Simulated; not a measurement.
input.yaml

```yaml
crystal:
  lattice:
    - [0.0, 2.1775704545, 2.1775704545]
    - [2.1775704545, 0.0, 2.1775704545]
    - [2.1775704545, 2.1775704545, 0.0]
  atoms:
    - { symbol: Nb, position: [0.0, 0.0, 0.0] }
hamiltonian:
  xc: rpbe
  pseudopotentials:
    kind: paw
    paw:
      Nb: "pseudopotentials/Nb.paw"
basis:
  ecutwfc: 420
  fft_grid_basis: typed
kpoints:
  mp_grid: { grid: [21, 21, 21], shift: [0, 0, 0] }
magnetization:
  spin_polarized: false
scf:
  occupations: { method: fermi_dirac, width: 0.1 }
output:
  stress: true
```

Terminal output

```
Engine: dft, aarch64-unknown-linux-gnu
Pseudopotentials: kind: paw
Pseudopotential: Nb, paw, valence charge 13, recommended cutoff 420 eV (normal) 
Functional definition: RPBE
  parameter kappa = 0.804
  parameter beta = 0.06672455060314922
  exchange = rpbe_x(kappa = kappa, mu = beta*pi^2/3)
  correlation = pbe_c(beta = beta)
Crystal: 1 atoms, lattice volume = 20.651 Å³
Basis set: ecut = 420 eV, 411 PW (Γ)
Bands: 11, of which v1, the nominal top of the filled ones, is band 7 counted from 1 (6 counted from 0)
Symmetry: 48 space group operations
Space group: Fm-3m (ITA 225), of the structure as read, at distance tolerance 2.7e-5 Å
k-points: 286 of 9261
Non-local potential: Nb, projectors of the file, l = 0: 3, l = 1: 2, l = 2: 2, l = 3: 1
PAW form: soft (Blöchl's): semilocal exchange-correlation on the pseudo side does not see the compensation charge
PAW frozen core: Nb, regenerated for the run's functional, and the local potential with it (the file was generated under x = pbe(κ = 0.804, μ = 0.2195149727645171), c = pbe(β = 0.06672455060314922))
PAW one-centre angular grid: Nb, 590 points (default); XC on 64 Gauss nodes
Initial density: superposition of atomic densities (neutral atoms: chi_scale 0, normalization atom), corrected by the library's trained network
Initial wavefunctions: pseudopotential atomic-orbital guess
Functional: x = rpbe, c = pbe(β = 0.06672455060314922)
SCF iter   1: F=—  HF=-4558.838634 eV  |F-HF|=—  |Δ(HF+E_count)|=         —  Δρ=2.43e-3  dr2=4.07e-4  ethr=1.77e-3  ⟨swp⟩=5.0  Hψ=18311  notcnv=0
SCF iter   2: F=—  HF=-4558.838997 eV  |F-HF|=—  |Δ(HF+E_count)|=   3.63e-4  Δρ=1.48e-3  dr2=1.84e-4  ethr=3.13e-6  ⟨swp⟩=2.6  Hψ=7058  notcnv=0
SCF iter   3: F=—  HF=-4558.839212 eV  |F-HF|=—  |Δ(HF+E_count)|=   2.15e-4  Δρ=2.29e-4  dr2=4.34e-6  ethr=1.41e-6  ⟨swp⟩=2.1  Hψ=4021  notcnv=0
SCF iter   4: F=—  HF=-4558.839211 eV  |F-HF|=—  |Δ(HF+E_count)|=   1.22e-6  Δρ=7.66e-5  dr2=4.64e-7  ethr=3.34e-8  ⟨swp⟩=2.3  Hψ=4830  notcnv=0
iter 5 did not close the SCF: its close was put off for the readings that it lacked (scf_convergence_deferred on its scf_iter line)
SCF iter   5: F=-4558.839211 eV  HF=-4558.839211 eV  |F-HF|=4.37e-8  |Δ(HF+E_count)|=   2.82e-7  Δρ=3.23e-5  dr2=6.13e-8  ethr=3.57e-9  ⟨swp⟩=2.5  Hψ=4793  notcnv=0
SCF iter   6: F=-4558.839211 eV  HF=-4558.839211 eV  |F-HF|=8.28e-10  |Δ(HF+E_count)|=   5.45e-8  Δρ=4.59e-6  dr2=1.52e-9  ethr=4.72e-10  ⟨swp⟩=2.0  Hψ=11076  notcnv=0
SCF 1 converged in 6 iterations: F = -4558.839211 eV  dr2 = 1.52e-9
SCF converged after 6 iterations
Free energy (F): -4558.839211 eV
Harris-Foulkes:  -4558.839211 eV  (|F-HF|=8.28e-10)
Internal energy: -4558.784815 eV  (E = F + TS)
E sigma→0 (E₀):  -4558.812013 eV
Entropy (-TS):   -0.054396 eV (-54.396 meV/atom)
Fermi energy:    15.533971 eV
--- Per-component energies (eV) ---
  E_band       = -101.863648
  E_kinetic    = 390.390851
  E_local      = -771.684817  (includes V_loc(G=0)·N_el)
  E_nonlocal   = 118.351732
  E_hartree    = 239.091329
  E_xc         = -174.251631
  E_vxc        = -210.821372  (∫ρ·V_xc dr)
  E_paw        = -3079.645193  (= ΣΔE_a)
  E_vpaw       = -106.282261  (= ΣTr[D̂ρ^β])
  E_aug_tail   = 0.000007  (compensation charges beyond the density's cutoff)
  E_ewald      = -1280.951165
  E_core_change = -0.085928  (= ΣΔE_core)
  E_smearing   = -0.054396  (= −TS)
  E_closure    = 0.000000  (closes the sum)
  Σ components = -4558.839211   (vs F -4558.839211, Δ=0.00e0)
--- Stress (GPa, compression-positive) ---
      -10.484418      -0.000000      -0.000000
       -0.000000     -10.484418       0.000000
        0.000000       0.000000     -10.484418
  P = ⅓ Tr σ = -10.4844 GPa (-104.844 kbar)
```

Timing: the RPBE equation of state behind this took 2.2 s of wall time on 2 threads (processor not recorded). The program was a development build.
